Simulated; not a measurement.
Level of theory: DFT PBE, scalar-relativistic, plane waves, PAW. All cells share a 420 eV cutoff and Γ-centred k meshes spaced at most about 0.3 Å⁻¹ (about 0.25 or finer for metals, 2π included). Spin is collinear.

Temperature and zero-point effects are left out.

Two relaxed structures of La2NbF3:

1. (parallel moments up to 1.8 μB)

```
La Nb F
1.0
    -2.88624    2.88624    4.69204
     2.88624   -2.88624    4.69204
     2.88624    2.88624   -4.69204
La Nb F
2 1 3
Cartesian
  0.0000 2.8862 0.0000
  2.8862 0.0000 0.0000
  0.0000 0.0000 4.6920
  0.0000 2.8862 2.3460
  2.8862 0.0000 2.3460
  0.0000 0.0000 0.0000
```

2. (parallel moments up to 2.5 μB)

```
La Nb F
1.0
     5.97245    0.00000    0.00000
    -2.98623    5.17229    0.00000
     0.00000    0.00000    3.87693
La Nb F
2 1 3
Cartesian
  0.0000 3.4482 0.0000
  2.9862 1.7241 0.0000
  0.0000 0.0000 0.0000
  2.9862 0.0000 1.9385
  -1.4931 2.5861 1.9385
  1.4931 2.5861 1.9385
```

Question: Which form is favoured at zero pressure, and by what margin per atom?

Answer: Cell 2 is lower, by 66 meV/atom. Cell 1 has space group I4/mmm (No. 139), 26.1 Å³/atom and no gap on its mesh; cell 2 has space group P6/mmm (No. 191), 20.0 Å³/atom and no gap. Counting F atoms around La and Nb (those within 1.25 times the shortest such distance or 1.15 times the sum of covalent radii, 1.27 where that leaves under three; a plus sign parts nearer from farther groups; the shortest distance is added where it exceeds 1.18 times the sum of covalent radii), cell 1 has La 2+2, Nb 8+4 from 3.7 Å and cell 2 has La 6, Nb 12 from 3.6 Å. The denser one is the lower, and pressure would at first widen the difference. Both come from invented guesses. The two hold different spin states, and a Hubbard U can change their order.

The magnetic state reached may not be the lowest. Cells relaxed within their symmetry can be saddle points. Some types were kept out of the candidates beforehand, so the set may lack a known form.
